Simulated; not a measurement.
Trial structures of ScAl3: starts and ends

These are results of an electronic-structure code, DFT PBE, scalar-relativistic, plane waves, PAW, not measurements. Settings: cutoff 420 eV, Γ-centred meshes spaced at most about 0.3 Å⁻¹, and about 0.25 Å⁻¹ or finer for metals (2π included), Gaussian smearing. No spin polarisation in the final relaxations.

Each guess was relaxed in cell and atoms at zero pressure, within the symmetry of its start. Temperature and zero-point effects are left out. Coordination counts all near atoms (those within 1.25 times the shortest distance at each site; a plus sign parts nearer from farther groups; a slash parts the counts of unlike sites). For orderings, «n of Z unlike» gives the unlike atoms among the Z nearest shared sites at the start, averaged over those sites.

```
guess                             made from  start group  V start (Å³/atom)                 end group  V end (Å³/atom)  coordination at the end  gap on mesh (eV)  E over the lowest end (meV/atom)
    1                            TbTl3 type        Pm-3m               13.6      Pm-3m (Cu3Au (L1_2))             17.3             Sc 12, Al 12                 0                                 0
    2                             Si3H type        P-3m1               21.8                         ?                ?                        ?                 ?                                 ?
    3  Sc/Al on hcp sites, 3.0 of 12 unlike        P-6m2               16.3                     P-6m2             18.5             Sc 12, Al 12                 0                               377
    4                            LiHg3 type        Fm-3m               15.5       Fm-3m (BiF3 (D0_3))             18.0           Sc 8+6, Al 8+6                 0                               358
    5   Sc/Al on bcc sites, 3.0 of 8 unlike         R-3m               16.3                      R-3m             18.0           Sc 8+6, Al 8+6                 0                               291
    6                            LiCd3 type     P6_3/mmc               15.4  P6_3/mmc (Ni3Sn (D0_19))             17.5             Sc 12, Al 12                 0                                50
    7  Sc/Al on fcc sites, 3.0 of 12 unlike         R-3m               16.3                      R-3m             18.7             Sc 12, Al 12                 0                               367
```

Guess 2 as it starts:

```cif
data_structure
_symmetry_space_group_name_H-M 'P-3m1'
_symmetry_Int_Tables_number 164
_cell_length_a 4.0493
_cell_length_b 4.0493
_cell_length_c 12.2657
_cell_angle_alpha 90.000
_cell_angle_beta 90.000
_cell_angle_gamma 120.000
_cell_volume 174.17
loop_
_atom_site_label
_atom_site_type_symbol
_atom_site_symmetry_multiplicity
_atom_site_Wyckoff_symbol
_atom_site_fract_x
_atom_site_fract_y
_atom_site_fract_z
_atom_site_occupancy
Sc1 Sc 2 d 0.66667 0.33333 0.93171 1
Al1 Al 2 d 0.33333 0.66667 0.53418 1
Al2 Al 2 d 0.33333 0.66667 0.73774 1
Al3 Al 2 d 0.66667 0.33333 0.80343 1
```

**Question.** Fill in the missing row: what does this guess relax into, and where does it rank?

**Answer.** It ends in space group P-3m1 (No. 164), with a = 4.121 Å, c = 12.016 Å, 22.1 Å³/atom and no gap. It lies 0.56 eV/atom over the lowest end, above guess 3 and so the highest of the set. Counting all near atoms, this end has Sc 4+3, Al 7/8 and the lowest (guess 1) has Sc 12, Al 12.

```
Sc Al
1.0
     4.12101    0.00000    0.00000
    -2.06050    3.56890    0.00000
     0.00000    0.00000   12.01625
Sc Al
2 6
Cartesian
  2.0605 1.1896 10.9565
  0.0000 2.3793 1.0598
  0.0000 2.3793 6.6577
  2.0605 1.1896 5.3585
  0.0000 2.3793 9.3398
  2.0605 1.1896 2.6764
  2.0605 1.1896 8.0666
  0.0000 2.3793 3.9496
```

Energies over the elements count from the elements' standard structures at the same level, with no fitted energy shifts.

**Question.** Is the lowest end bound against the elements?

**Answer.** Yes: its formation energy is −0.45 eV/atom. A negative formation energy is needed for stability but isn't enough: competing phases decide.

The k mesh leaves some 4 meV/atom of noise in the energy of each metallic cell. Cells relaxed within their symmetry can be saddle points. A lower structure may well exist outside this small set. Some types were kept out of the candidates beforehand, so the set may lack a known form.

The L1₂ form is lowest, in line with the known structure of ScAl₃, and the D0₁₉ form follows at 50 meV/atom. Both stack the same ordered close-packed layers, in which every Sc has only Al as nearest neighbours, so their difference reflects stacking rather than local composition. Guesses 3 and 7 keep twelvefold packing but have fewer unlike contacts, and they lie far higher. This suggests that Sc 3d–Al 3p bonding, helped by charge transfer towards Al, drives the ordering.

Unlike contacts alone don't set the ranking, however: D0₃ surrounds Sc entirely with Al, yet lies above the less mixed bcc-based guess 5. Guess 2 combines open packing with adjacent Sc layers, and its energy places it above the separated elements, whereas all the other ends remain bound against them. The preference for cubic over hexagonal stacking probably comes from band filling, with a pseudogap near the Fermi level, but a zero gap alone can't test that.

Cost: 7 of the runs behind this (PBE cell relaxation; inputs of 4 to 8 atoms) took 21 s to 2.7 min of wall time each (median 70 s), on one thread of AMD EPYC 7R43 (Zen 3) or Intel Xeon Platinum 8259CL (Skylake/Cascade Lake). Launch command: `dft run input.yaml --threads 1 --pin off --max-ram 2560MiB --backend cpu --events-out ev --progress --plain --runs-dir out`. The hosts were shared with other jobs. The program was a development build.
